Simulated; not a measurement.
The calculation used DFT PBE, scalar-relativistic, plane waves, PAW. All cells share a 420 eV cutoff and Γ-centred k meshes spaced at most about 0.3 Å⁻¹ (about 0.25 or finer for metals, 2π included). No spin polarisation.

Each guess is relaxed in cell and atoms at zero pressure, on a coarse mesh first where it starts far from rest and then on a converged one. The steps can't lower the symmetry of the start, but it can rise. Energies are static (0 K, no zero-point motion).

Two unrelaxed guesses for Ta2Si3:

A.

```
Ta Si
1.0
     4.34820    0.00000    0.00000
     0.00000    4.34820    0.00000
     0.00000    0.00000    4.42335
Ta Si
2 3
Direct
  0.00000 0.50000 0.50000
  0.50000 0.00000 0.50000
  0.50000 0.50000 0.00000
  0.50000 0.50000 0.50000
  0.00000 0.00000 0.00000
```

B.

```
Ta Si
1.0
     4.10405    0.00000    0.00000
    -2.05202    3.55421    0.00000
     0.00000    0.00000    4.95348
Ta Si
2 3
Cartesian
  0.0000 2.3695 0.6687
  2.0520 1.1847 4.2848
  0.0000 0.0000 0.0000
  0.0000 2.3695 3.1752
  2.0520 1.1847 1.7783
```

Problem. Where do they end, and which end is lower?

Solution. B ends lower, by 1.04 eV/atom. A: P4/mmm at 16.7 Å³/atom → P4/mmm at 19.0 Å³/atom; B: P-3m1 at 14.5 Å³/atom → P-3m1 at 18.1 Å³/atom. Counting Si atoms around Ta (those within 1.25 times the shortest such distance or 1.15 times the sum of covalent radii; a plus sign parts nearer from farther groups), the end of A has Ta 2+8 and the end of B has Ta 5+3. The end of A holds Si–Si chains (shortest 2.11 Å); in the end of B the shortest Si–Si distance is 2.83 Å, near bonding range too. End of A. Conventional cell: a = 4.739 Å, c = 4.222 Å. Ta has 2 Si at 2.37 Å and 8 Si at 3.17 Å; around Si on its first site lie 2 Si at 2.11 Å, 8 Ta at 3.17 Å and 4 Si at 3.35 Å; around Si on its second site lie 2 Si at 2.11 Å and 4 Ta at 2.37 Å; 1 more site not described. End of B. Conventional cell: a = 4.478 Å, c = 5.198 Å. Ta is surrounded by 5 Si at 2.60–2.65 Å, 3 Ta at 2.84 Å and 3 Si at 2.96 Å; Si on a site of symmetry -3m is surrounded by 6 Ta at 2.65 Å and 6 Si at 3.28 Å; Si on a site of symmetry 3m is surrounded by 2 Ta at 2.60 Å, 3 Si at 2.83 Å, 3 Ta at 2.96 Å and 3 Si at 3.28 Å.

Cells without such a test can be saddle points. Shaken at random and relaxed again, the end of B falls into a cell with space group C2/m (No. 12), 242 meV/atom lower and the lowest form computed, so it is a saddle point or a shallow minimum. These runs have no spin–orbit coupling, which can matter for Ta. Some structure types and database cells were kept out of the candidates from the start, so a known form may be missing.
